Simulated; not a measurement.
How far is this BeH2 from the hull?

Theory: DFT PBE, scalar-relativistic, plane waves, PAW. All cells share a 420 eV cutoff and Γ-centred k meshes spaced at most about 0.3 Å⁻¹ (2π included). No spin polarisation.

Formation energies are uncorrected and refer to the elements' standard structures at the same level (H₂ as a molecule).

Temperature and zero-point effects are left out. With hydrogen, zero-point motion can shift formation energies by some tens of meV/atom.

The competitors are the elements and 1 reference phase of this chemical system (from databases or known types: BeH2), relaxed at the same level; other known phases may be missing.

The candidate was reached from: 4-connected net, bridging atoms on its edges, bridges bent.

```yaml
crystal:
  lattice:
    - [2.32107, -5.34161, 0.00000]
    - [2.32107, 5.34161, 0.00000]
    - [-1.44339, 0.00000, 3.80825]
  atoms:
    - { symbol: Be, position: [0.67379, 0.32621, 0.50000] }
    - { symbol: Be, position: [0.32621, 0.67379, 0.50000] }
    - { symbol: Be, position: [0.50000, 0.50000, 0.00000] }
    - { symbol: H, position: [0.00000, 0.50000, 0.50000] }
    - { symbol: H, position: [0.50000, 0.00000, 0.50000] }
    - { symbol: H, position: [0.49019, 0.28992, 0.18968] }
    - { symbol: H, position: [0.71008, 0.50980, 0.81032] }
    - { symbol: H, position: [0.28992, 0.49019, 0.18968] }
    - { symbol: H, position: [0.50980, 0.71008, 0.81032] }
```

Question: Where does it stand against these competitors?

Answer: Not the lowest form: another structure of the same formula lies lower. Its formation energy is 0.148 eV/atom. The lowest competing phase at this composition is this:

```
phase    space group             source  share of atoms  ΔE_f (eV/atom)
 BeH2  Ibam (No. 72)  Materials Project          1.0000          -0.053
```

The candidate lies 0.20 eV/atom above this phase. The candidate matches no cell in the subsets of the Crystallography Open Database and the Materials Project at hand. The margin is far too high for a likely synthesis.
